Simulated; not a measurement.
Method: DFT PBE, scalar-relativistic, plane waves, PAW. All cells share a 420 eV cutoff and Γ-centred k meshes spaced about 0.3 Å⁻¹ or finer (0.25 for metals, 2π included). Collinear spin in cells that started with moments and kept them past the coarse steps, no spin elsewhere.

These are static total energies at zero pressure. All come from trial cells, and lower structures may exist.

Problem. Order these relaxed structures of MnB₅ by energy, lowest first, with the energy over the lowest of them.
1. Space group R-3m (No. 166), trigonal, a = 2.922 Å, c = 18.061 Å. Mn is surrounded by 6 B at 2.19 Å and 6 B at 2.39 Å; B on a site of symmetry -3m has 2 B at 1.61 Å; B on a site of symmetry 3m has 1 B at 1.61 Å, 3 B at 1.71 Å and 3 Mn at 2.19 Å; B on a second site of symmetry 3m is surrounded by 3 B at 1.71 Å, 3 B at 2.14 Å and 3 Mn at 2.39 Å.
2. Space group P-6m2 (No. 187), hexagonal, a = 3.989 Å, c = 4.151 Å. Mn is surrounded by 6 B at 2.00 Å; around B on a site of symmetry mm2 lie 2 B at 1.68 Å, 2 B at 1.82 Å and 2 Mn at 2.00 Å; around B on a site of symmetry 3m lie 1 B at 1.68 Å and 3 B at 1.82 Å.
3. Space group P-6m2 (No. 187), hexagonal, a = 2.936 Å, c = 6.060 Å. Mn is surrounded by 6 B at 2.22 Å and 6 B at 2.41 Å; around B on a site of symmetry -6m2 lie 2 B at 1.60 Å; B on a site of symmetry 3m has 1 B at 1.60 Å, 3 B at 1.72 Å and 3 Mn at 2.22 Å; B on a second site of symmetry 3m has 3 B at 1.72 Å, 3 B at 2.15 Å and 3 Mn at 2.41 Å.

Solution. 1 (0 meV/atom), 3 (45 meV/atom), 2 (232 meV/atom). Forms: 1 R-3m, moments up to 1.8 μB; 3 P-6m2, moments up to 2.0 μB; 2 P-6m2, no spin. Counting B atoms around Mn (those within 1.25 times the shortest such distance or 1.15 times the sum of covalent radii; a plus sign parts nearer from farther groups): cell 1 has Mn 6+6; cell 3 has Mn 12; cell 2 has Mn 6. Cell 1 holds B–B nets (shortest 1.61 Å); cell 3 holds B–B nets (shortest 1.60 Å); cell 2 holds B–B bonds in all directions (shortest 1.68 Å). Even the lowest lies +0.09 eV/atom against the elements.

Another magnetic order may lie lower. Trial moments died out on the coarse mesh in P-6m2; another magnetic start might hold. Cells relaxed within their symmetry can be saddle points. Some types were kept out of the candidates beforehand, so the set may lack a known form.

Cost: 6 of the runs behind this (PBE cell relaxation; inputs of 6 atoms) took 94 s to 5.1 min of wall time each (median 3.7 min), on one thread of AMD EPYC (Zen 3). Launch command: `dft run input.yaml --threads 1 --pin off --max-ram 2560MiB --backend cpu --events-out ev --progress --plain --runs-dir out`. The hosts were shared with other jobs. The program was a development build.
